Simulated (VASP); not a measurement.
# KF: self-consistent run

KF, I4mm (no. 107), 2 atoms in the cell. PBE; PAW potentials K_sv, F (PBE set).

The cell is changed on purpose: last atom moved by 0.04 Å along z, cell strained by -1.0% along z.

What the run is for: all.

## Input

INCAR:
```
  GGA = PE
  ISMEAR = 0
  SIGMA = 0.03
  LWAVE = F
  LCHARG = F
  ISIF = 2
  PREC = Accurate
  LASPH = T
  LREAL = F
  ALGO = Normal
  EDIFF = 1E-6
  NELM = 120
  GGA_COMPAT = F
  ENCUT = 1000
  EFERMI = MIDGAP
  NBANDS = 28
```

KPOINTS:
```
Automatic mesh
0
Gamma
  14 14 14
  0 0 0
```

POSCAR:
```
KF
1.0
    0.0000000000      2.6718500000      2.6451315000
    2.6718500000      0.0000000000      2.6451315000
    2.6718500000      2.6718500000      0.0000000000
K F
1 1
Direct
    0.0000000000      0.0000000000      0.0000000000
    0.5074854500      0.5074854500      0.4925145500
```

Commands:
```
cat potpaw_PBE.64/K_sv/POTCAR potpaw_PBE.64/F/POTCAR > POTCAR
mpirun -np 1 vasp_std > vasp.out
```

## Result

- Pressure (GPa): 1.97
- Gap on the mesh (eV): 6.212
- Fermi level (eV): 0.333

Levels at the zone centre (eV from the valence top there):

| 1 | 2 | 3 |
|---|---|---|
| -0.017 | 0.000 | 6.212 |

The largest force is 0.078 eV/A.

VASP 6.6.1 took 614 s on 1 core (Intel Xeon Platinum 8488C (Sapphire Rapids)), a shared host.
